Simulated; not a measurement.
MgCdTe2 as one 4-atom ordering (R3m) on the zincblende lattice, relaxed with r2SCAN. It is trigonal, R3m (No. 160); a = 4.609 Å, c = 22.510 Å in the conventional setting, 34.51 Å³ an atom. Around Mg lie 4 Te at 2.80 Å; around Cd lie 4 Te at 2.84 Å; around Te lie 3 Mg at 2.80 Å and 1 Cd at 2.84 Å; around Te lie 1 Mg at 2.80 Å and 3 Cd at 2.84 Å.

The questions ask for values computed with an electronic-structure code on this geometry. Values at 0 K without nuclear motion; no magnetic order is allowed, and the phase may be a hypothetical one.

Given (6×6×6 mesh): The PBE gap is direct at Γ: 1.31 eV.

(1) Estimate the gap with PBE+SOC on 6×6×6.

(2) Estimate the gap with r2SCAN on 6×6×6.

(3) What does HSE06 give for the gap (4×4×4 mesh)?

(4) Estimate the gap with PBE0 on 4×4×4.

(5) What does G0W0@PBE with 412 empty bands, a screening cutoff of 120 eV and a 4×4×4 mesh give?

(6) What do these levels agree on?

Answers

(1) The PBE+SOC gap is direct at Γ: 1.05 eV. The gap differs by -0.26 eV from PBE's.

(2) r2SCAN gives a direct gap of 1.84 eV at Γ. The gap differs by +0.53 eV from PBE's.

(3) HSE06 gives a direct gap of 2.17 eV at Γ. The gap differs by +0.86 eV from PBE's.

(4) The PBE0 gap is direct at Γ: 2.80 eV. The gap differs by +1.49 eV from PBE's.

(5) 2.16 eV (PBE's gap over the path plus the quasiparticle shift read on the mesh). G0W0 moves the gap on the mesh from 1.31 eV (PBE) to 2.16 eV (direct at Γ). Renormalisation factors Z lie between 0.75 and 0.79. G0W0 here is at a finite number of bands, screening cutoff and k mesh, not at the basis limit.

(6) r2SCAN covers 61 % of the step from PBE to HSE06, while HSE06 needs about 10 times r2SCAN's rough cost (on a coarser mesh). Spin-orbit coupling moves the least or the direct gap by up to 0.26 eV, so it has to be included where a tenth of an eV counts. Among these functionals the gap stays direct.

Only the levels marked +SOC include spin-orbit coupling.

With a shallow d shell on the cation, G0W0 converges slowly in bands and cutoff, so these values are in doubt.

Timing: 8 timed runs behind this (inputs of 4 atoms) took 20 s to 18 min of wall time each (median 70 s), on 2 threads of Arm Neoverse V1. For example: r2SCAN single point, 20 s; PBE band structure, 20 s; PBE relaxation, 41 s; r2SCAN relaxation, 76 s; HSE06 single point, 3.4 min; PBE0 single point, 3.4 min. Launch command: `dft run input.yaml --threads 2 --pin off --max-ram 2211MiB --backend cpu --events-out ev --progress --plain --runs-dir out`. Each time covers all that its run computed. The hosts were shared, so the times are rough. The program was a development build.
